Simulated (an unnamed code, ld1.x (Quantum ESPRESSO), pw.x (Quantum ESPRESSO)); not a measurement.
**Equation-of-state test of one ultrasoft potential (Al)**

- Element: Al (Z = 13)
- Generator: ld1.x (Quantum ESPRESSO) 7.5
- Type: ultrasoft
- Functional: PBE
- Relativity: scalar-relativistic
- Frozen core: [Ne]
- Valence charge: 3
- Reference configuration: 3s2 3p1
- Partial waves: 3s (bound): rcut 1.55, rcutus 1.85 bohr; 3s channel at 0.95 Ry: rcut 1.55, rcutus 1.85 bohr; 3p (bound): rcut 2.80, rcutus 3.30 bohr; 3p channel at 1.5 Ry: rcut 2.80, rcutus 3.30 bohr
- Local potential: all-electron potential smoothed inside 3.20 bohr (lloc = -2)
- Core correction: Bessel-smoothed model core inside 0.90 bohr
- Augmentation charge: PSQ, radius 1.45 bohr

Atomic tests: cutoffs needed: 8 Ry and 12 Ry (the cutoffs (Ry, on a coarse ladder) from which the occupation-weighted sum of valence levels, in a spherical-Bessel basis at the reference potential, stays within 10 and 1 mRy of its value at 400 Ry); ghost test: no extra level below or beside the all-electron valence levels (s, p, d, f tested) (spherical-Bessel basis up to 400 Ry, 20 bohr box); largest excitation error: -9.6 meV (all-electron minus pseudo) for 3s1 3p0, out of 7 test configurations.

Crystal test: bcc Al in pw.x 7.5, no spin, 14³ k-points, Fermi–Dirac smearing 0.01 Ry, cutoffs 40/320 Ry. The reference is all-electron LAPW (unnamed code) with the same functional, mesh and smearing; V0 and B0 come from Birch–Murnaghan fits to the pressures at five volumes. Errors are pseudo minus all-electron; Δ is the rms difference of the E(V) curves that follow from these fits, minima aligned, over ±6 % about the mean V0. Mesh and smearing are coarse, so the numbers serve the comparison and aren't converged zero-temperature values; the lattice is a test structure that the element need not adopt.

All-electron: a0 = 3.237 Å (V0 = 16.96 Å³/atom), B0 = 68.4 GPa.

Q: How far does the potential miss the all-electron equation of state?

A: mean pressure error (GPa): +17.48. The pressure does not cross zero within the volumes sampled, so no fit is given. The largest radius (3.30 bohr) exceeds half the bond length (2.65 bohr), so the spheres overlap, which is one possible source of error among others. This is a poor potential for the solid. The atomic tests give no hint of an error of this size, and its cause was not traced.

```tsv
V (Å³/atom)	P all-electron (GPa)	P pseudo (GPa)
16.098	4.02	24.57
16.521	1.91	20.77
16.945	0.07	17.41
17.369	-1.53	14.42
17.792	-2.94	11.77
```

Q: At the middle volume, how do free energy and pressure move when the wave cutoff is lowered (ecutrho held at 320 Ry)?

A:

```json
{"cutoff (Ry)": "18", "shift of F (meV/atom)": "+2.6", "shift of P (GPa)": "-0.02"}
{"cutoff (Ry)": "24", "shift of F (meV/atom)": "+0.5", "shift of P (GPa)": "-0.01"}
{"cutoff (Ry)": "32", "shift of F (meV/atom)": "+0.3", "shift of P (GPa)": "+0.01"}
```

Input at the middle volume:

```
&control
  calculation='scf', prefix='x', pseudo_dir='./', outdir='./tmp', tstress=.true., disk_io='none'
/
&system
  ibrav=0, nat=1, ntyp=1, ecutwfc=40, ecutrho=320, nbnd=8,
  occupations='smearing', smearing='fd', degauss=0.01
/
&electrons
  conv_thr=1e-09, mixing_beta=0.4, electron_maxstep=70
/
ATOMIC_SPECIES
Al 1.0 Al.UPF
CELL_PARAMETERS angstrom
  -1.61805716 1.61805716 1.61805716
  1.61805716 -1.61805716 1.61805716
  1.61805716 1.61805716 -1.61805716
ATOMIC_POSITIONS crystal
Al 0.0000 0.0000 0.0000
K_POINTS automatic
14 14 14 0 0 0
```

```bash
pw.x < Al.scf.in > Al.scf.out
```

Lines of the output:

```
Message from routine setup:
     using ibrav=0 with symmetry is DISCOURAGED, use correct ibrav instead
     lattice parameter (alat)  =       5.2961  a.u.
     unit-cell volume          =     114.3505 (a.u.)^3
     number of electrons       =         3.00
     number of Kohn-Sham states=            8
     kinetic-energy cutoff     =      40.0000  Ry
     charge density cutoff     =     320.0000  Ry
     scf convergence threshold =      1.0E-09
     Exchange-correlation= PBE
     number of k points=   104  Fermi-Dirac smearing, width (Ry)=  0.0100
     iteration #  1     ecut=    40.00 Ry     beta= 0.40
     total energy              =     -18.99409057 Ry
     estimated scf accuracy    <       0.00401449 Ry
     iteration #  2     ecut=    40.00 Ry     beta= 0.40
     total energy              =     -18.99362631 Ry
     estimated scf accuracy    <       0.00131507 Ry
     iteration #  3     ecut=    40.00 Ry     beta= 0.40
     total energy              =     -18.99367173 Ry
     estimated scf accuracy    <       0.00000161 Ry
     iteration #  4     ecut=    40.00 Ry     beta= 0.40
     total energy              =     -18.99367199 Ry
     estimated scf accuracy    <       0.00000099 Ry
     iteration #  5     ecut=    40.00 Ry     beta= 0.40
     total energy              =     -18.99367203 Ry
     estimated scf accuracy    <          3.4E-09 Ry
     iteration #  6     ecut=    40.00 Ry     beta= 0.40
     total energy              =     -18.99367203 Ry
     estimated scf accuracy    <          2.6E-09 Ry
     iteration #  7     ecut=    40.00 Ry     beta= 0.40
     the Fermi energy is     8.1530 ev
!    total energy              =     -18.99367203 Ry
     estimated scf accuracy    <          5.2E-12 Ry
     smearing contrib. (-TS)   =      -0.00152259 Ry
     The total energy is F=E-TS. E is the sum of the following terms:
     one-electron contribution =       3.08103520 Ry
     hartree contribution      =       0.00372356 Ry
     xc contribution           =     -16.72104220 Ry
     ewald contribution        =      -5.35586600 Ry
     convergence has been achieved in   7 iterations
          total   stress  (Ry/bohr**3)                   (kbar)     P=      174.09
     Message from routine punch:
     Nothing written, as per user request (disk_io='none')
```

The run at the middle volume (104 k-points, 7 iterations) took about 5.9 s on one core of a shared host (Neoverse-V1, 32 threads, 247 GiB, load 14).
